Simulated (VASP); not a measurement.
**SrTe in VASP: how settings move the PBE single point**

The PBE single point of SrTe in the CsCl structure, under -3.3 % equal strain in all directions is repeated with altered inputs. Which of them can be trusted? This is a trial cell built on a prototype, not taken from a measured structure, and it needn't be the compound's ground state.

The runs shown are made with VASP 6.6.1. PAW datasets, plane waves. The calculation is spin-unpolarised, and the structure need not be a phase that has been made.

**1. The system as given**

The cell comes from an earlier relaxation with r2SCAN in another program.

Space group Pm-3m (No. 221), cubic; conventional cell a = 3.943 Å, 30.65 Å³ an atom. Near Sr stand 8 Te at 3.41 Å; near Te stand 8 Sr at 3.41 Å.

As a file:

```cif
data_structure
_symmetry_space_group_name_H-M 'P 1'
_symmetry_Int_Tables_number 1
_cell_length_a 3.9427
_cell_length_b 3.9427
_cell_length_c 3.9427
_cell_angle_alpha 90.000
_cell_angle_beta 90.000
_cell_angle_gamma 90.000
_cell_volume 61.29
loop_
_atom_site_label
_atom_site_type_symbol
_atom_site_fract_x
_atom_site_fract_y
_atom_site_fract_z
_atom_site_occupancy
Sr1 Sr 0.00000 0.00000 0.00000 1
Te1 Te 0.50000 0.50000 0.50000 1
```

**2. The reference run**

Contents of INCAR:

```
ENCUT = 520.000000
SIGMA = 0.020000
EDIFF = 1.00e-07
GGA = PE
PREC = Accurate
IBRION = -1
ISIF = 2
ISMEAR = -1
NBANDS = 15
NELM = 120
NSW = 0
LASPH = .TRUE.
LCHARG = .FALSE.
LWAVE = .FALSE.
LREAL = .FALSE.
```

Contents of KPOINTS:

```
KPOINTS created by Atomic Simulation Environment
0
Gamma
6 6 6
0 0 0
```

Contents of POSCAR:

```
Sr Te
 1.0000000000000000
     3.9427314607000001    0.0000000000000000    0.0000000000000000
     0.0000000000000000    3.9427314607000001    0.0000000000000000
     0.0000000000000000    0.0000000000000000    3.9427314607000001
 Sr  Te
   1   1
Cartesian
  0.0000000000000000  0.0000000000000000  0.0000000000000000
  1.9713657303500001  1.9713657303500001  1.9713657303500001
```

A file KPOINTS_OPT adds named points for the levels; it doesn't enter the self-consistent loop.

Potentials: the recommended PBE PAW datasets, 16 valence electrons.

The run is started by

```sh
> mpirun -np 1 vasp_std
```

The closing lines of the self-consistent loop in OSZICAR:

```text
DAV:  12    -0.767918854885E+01    0.40708E-06   -0.85394E-07   735   0.478E-03    0.470E-02
DAV:  13    -0.767918876368E+01   -0.21483E-06   -0.33582E-06   663   0.113E-02    0.926E-03
DAV:  14    -0.767918875435E+01    0.93248E-08   -0.48646E-07   796   0.350E-03
   1 F= -.76791888E+01 E0= -.76791828E+01  d E =-.119317E-04
```

Run time: 19 s. Hardware: 1 MPI rank of Intel Xeon Platinum 8488C, shared host; peak memory 0.18 GiB.

Values of the reference: energy (σ→0) -7.6792 eV, pressure 4.97 GPa, gap on the mesh 0.26 eV.

**3. Altered input 1**

INCAR, as its differences from that of step 2:

```diff
@@ -8,3 +8,2 @@
 ISMEAR = -1
-NBANDS = 15
 NELM = 120
@@ -15 +14,3 @@
 LREAL = .FALSE.
+NBANDS = 20
+ISYM = 3
```

Contents of KPOINTS:

```
KPOINTS created by Atomic Simulation Environment
0
Gamma
2 2 2
0 0 0
```

POSCAR is that of step 2.

The run is started by

```sh
> mpirun -np 1 vasp_std
```

Printed to the terminal (iteration lines stand in OSZICAR):

```text
POSCAR found type information on POSCAR SrTe
 POSCAR found :  2 types and       2 ions
 LDA part: xc-table for (Slater+PW92), standard interpolation
 POSCAR, INCAR and KPOINTS ok, starting setup
 FFT: planning ... GRIDC
 FFT: planning ... GRID_SOFT
 FFT: planning ... GRID
 WAVECAR not read
 entering main loop
|                     _     ____    _    _    _____     _                     |
|                    | |   | |_) | | |  | | | |  __    | |                    |
|                    |_|   |  _ <  | |  | | | | |_ |   |_|                    |
|                     _    | |_) | | |__| | | |__| |    _                     |
|                                                                             |
|                                                                             |
|     internal error in CHECK_FULL_KPOINTS: KPOINTS_FULL not properly         |
|     initialised                                                             |
|                                                                             |
|     If you are not a developer, you should not encounter this problem.      |
|     Please submit a bug report.                                             |
|                                                                             |
 -----------------------------------------------------------------------------

1
```

OSZICAR:

```text
N       E                     dE             d eps       ncg     rms          rms(c)
DAV:   1     0.598112776232E+02    0.59811E+02   -0.64442E+03   160   0.706E+02
DAV:   2    -0.365028477017E+01   -0.63462E+02   -0.58647E+02   200   0.151E+02
DAV:   3    -0.643710510179E+01   -0.27868E+01   -0.27447E+01   208   0.254E+01
DAV:   4    -0.654755225959E+01   -0.11045E+00   -0.11039E+00   220   0.420E+00
DAV:   5    -0.654794068659E+01   -0.38843E-03   -0.38842E-03   204   0.287E-01
```

Wall time 2.5 s (1 MPI rank of Intel Xeon Platinum 8488C, shared host); peak memory 0.13 GiB.

Changed: NBANDS = 20, ISYM = 3, mesh 2×2×2. VASP stops with an error.

**4. Altered input 2**

Contents of INCAR:

```
ENCUT = 520.000000
EDIFF = 1.00e-07
GGA = PE
PREC = Accurate
IBRION = -1
ISIF = 2
NBANDS = 15
NELM = 120
NSW = 0
LASPH = .TRUE.
LCHARG = .FALSE.
LWAVE = .FALSE.
LREAL = .FALSE.
ISMEAR = 2
SIGMA = 0.01
```

KPOINTS is that of step 2.

POSCAR is that of step 2.

The run is started by

```sh
> mpirun -np 1 vasp_std
```

Standard output, without the iteration lines:

```text
POSCAR found type information on POSCAR SrTe
 POSCAR found :  2 types and       2 ions
 LDA part: xc-table for (Slater+PW92), standard interpolation
 POSCAR, INCAR and KPOINTS ok, starting setup
 FFT: planning ... GRIDC
 FFT: planning ... GRID_SOFT
 FFT: planning ... GRID
 WAVECAR not read
 entering main loop
```

OSZICAR:

```text
N       E                     dE             d eps       ncg     rms          rms(c)
DAV:   1     0.578364606253E+02    0.57836E+02   -0.70502E+03   600   0.951E+02
DAV:   2    -0.466127807898E+01   -0.62498E+02   -0.58032E+02   789   0.175E+02
DAV:   3    -0.769224330827E+01   -0.30310E+01   -0.30127E+01   911   0.319E+01
DAV:   4    -0.777657395726E+01   -0.84331E-01   -0.84315E-01   779   0.529E+00
DAV:   5    -0.777737315357E+01   -0.79920E-03   -0.79918E-03   881   0.537E-01    0.154E+01
DAV:   6    -0.768529193455E+01    0.92081E-01   -0.84167E-02   691   0.197E+00    0.938E+00
DAV:   7    -0.768024813768E+01    0.50438E-02   -0.13575E-01   777   0.262E+00    0.970E-01
DAV:   8    -0.767898003113E+01    0.12681E-02   -0.26336E-02   677   0.796E-01    0.517E-01
DAV:   9    -0.767899055069E+01   -0.10520E-04   -0.93541E-04   764   0.229E-01    0.356E-01
DAV:  10    -0.767918780877E+01   -0.19726E-03   -0.22852E-04   621   0.925E-02    0.788E-02
DAV:  11    -0.767918727402E+01    0.53475E-06   -0.14117E-05   812   0.202E-02    0.592E-02
DAV:  12    -0.767918672371E+01    0.55031E-06   -0.82346E-07   735   0.502E-03    0.418E-02
DAV:  13    -0.767918711638E+01   -0.39267E-06   -0.38574E-06   663   0.119E-02    0.610E-03
DAV:  14    -0.767918732589E+01   -0.20951E-06   -0.19660E-07   788   0.238E-03    0.611E-03
DAV:  15    -0.767918778037E+01   -0.45448E-06   -0.68564E-08   447   0.178E-03    0.432E-03
DAV:  16    -0.767918748814E+01    0.29223E-06   -0.16120E-08   342   0.952E-04    0.466E-04
DAV:  17    -0.767918747663E+01    0.11507E-07   -0.13686E-09   307   0.293E-04
   1 F= -.76791875E+01 E0= -.76791875E+01  d E =-.133739E-19
```

From OUTCAR:

```text
k-points           NKPTS =     20   k-points in BZ     NKDIM =     20   number of bands    NBANDS=     15

   NELECT =      16.0000    total number of electrons

   dimension x,y,z NGX =    30 NGY =   30 NGZ =   30
   dimension x,y,z NGXF=    60 NGYF=   60 NGZF=   60

  energy-cutoff  :      520.00
  volume of cell :       61.29
      direct lattice vectors                 reciprocal lattice vectors
     3.942731461  0.000000000  0.000000000     0.253631273  0.000000000  0.000000000
     0.000000000  3.942731461  0.000000000     0.000000000  0.253631273  0.000000000
     0.000000000  0.000000000  3.942731461     0.000000000  0.000000000  0.253631273

 k-points in reciprocal lattice and weights: KPOINTS created by Atomic Simulation Env
   0.00000000  0.00000000  0.00000000       0.005
   0.16666667  0.00000000  0.00000000       0.028
   0.33333333  0.00000000  0.00000000       0.028
   0.50000000  0.00000000  0.00000000       0.014
   0.16666667  0.16666667  0.00000000       0.056
   0.33333333  0.16666667  0.00000000       0.111
   0.50000000  0.16666667  0.00000000       0.056
   0.33333333  0.33333333  0.00000000       0.056
[... 12 more k-points ...]

 E-fermi :   5.5895

 k-point     1 :       0.0000    0.0000    0.0000
  band No.  band energies     occupation
      1     -30.3901      2.00000
      2     -12.3281      2.00000
      3     -12.3281      2.00000
      4     -12.3281      2.00000
      5      -6.0512      2.00000
      6       4.7218      2.00000
      7       4.7218      2.00000
      8       4.7218      2.00000
      9       6.0838      0.00000
     10       6.0838      0.00000
     11       7.7972      0.00000
     12      10.2798      0.00000
     13      10.2798      0.00000
     14      10.2798      0.00000
     15      14.2404      0.00000

 k-point     2 :       0.1667    0.0000    0.0000
  band No.  band energies     occupation
      1     -30.3863      2.00000
      2     -12.4083      2.00000
      3     -12.3205      2.00000
      4     -12.3205      2.00000
      5      -5.8523      2.00000
      6       3.1400      2.00000
      7       4.6339      2.00000
      8       4.6339      2.00000
      9       6.2744      0.00000
     10       7.0599      0.00000
     11       9.0510      0.00000
     12      10.3670      0.00000
     13      10.3965      0.00000
     14      10.3965      0.00000
     15      12.8203      0.00000

 k-point     3 :       0.3333    0.0000    0.0000
  band No.  band energies     occupation
      1     -30.3788      2.00000
      2     -12.5618      2.00000
      3     -12.3051      2.00000
      4     -12.3051      2.00000
      5      -5.4057      2.00000
      6       1.4137      2.00000
      7       4.4540      2.00000
      8       4.4540      2.00000
      9       6.7655      0.00000
     10       8.6411      0.00000
     11      10.5585      0.00000
     12      10.6874      0.00000
     13      10.9070      0.00000
     14      10.9070      0.00000
     15      11.0731      0.00000

[... the tables of k-points 4 to 20 left out ...]

  Total        1.9014942      1.9014942      1.9014942      0.0000000     -0.0000000      0.0000000
  in kB       49.7065927     49.7065927     49.7065927      0.0000000     -0.0000000      0.0000000
  external PRESSURE =      49.7065927 kB  Pullay stress =       0.0000000 kB

 POSITION                                       TOTAL-FORCE (eV/Angst)
 -----------------------------------------------------------------------------------
      0.00000      0.00000      0.00000         0.000000      0.000000      0.000000
      1.97137      1.97137      1.97137         0.000000      0.000000      0.000000
 -----------------------------------------------------------------------------------
    total drift:                                0.000000     -0.000000     -0.000000

  FREE ENERGIE OF THE ION-ELECTRON SYSTEM (eV)
  ---------------------------------------------------
  free  energy   TOTEN  =        -7.6791874766 eV

  energy  without entropy=       -7.6791874766  energy(sigma->0) =       -7.67918748
```

Wall time 19 s (1 MPI rank of Intel Xeon Platinum 8488C, shared host); peak memory 0.17 GiB.

Changed: ISMEAR = 2, SIGMA = 0.01. The run ends normally. Against the reference the energy moves by less than 0.1 meV/atom.

**5. Comparison**

| run | changed | ending | energy change (meV/atom) | pressure (GPa) | gap on the mesh (eV; negative: overlap) | electronic steps | time | usable |
| --- | --- | --- | --- | --- | --- | --- | --- | --- |
| ref. | – | converged | 0 | 5.0 | 0.26 | 14 | 19 s | yes |
| 1 | NBANDS = 20, ISYM = 3, mesh 2×2×2 | crashed | – | – | – | 5 | 2.5 s | no |
| 2 | ISMEAR = 2, SIGMA = 0.01 | converged | 0.0 | 5.0 | 0.26 | 17 | 19 s | yes |

Of 2 altered inputs, 1 gave no result, 1 gave usable results.
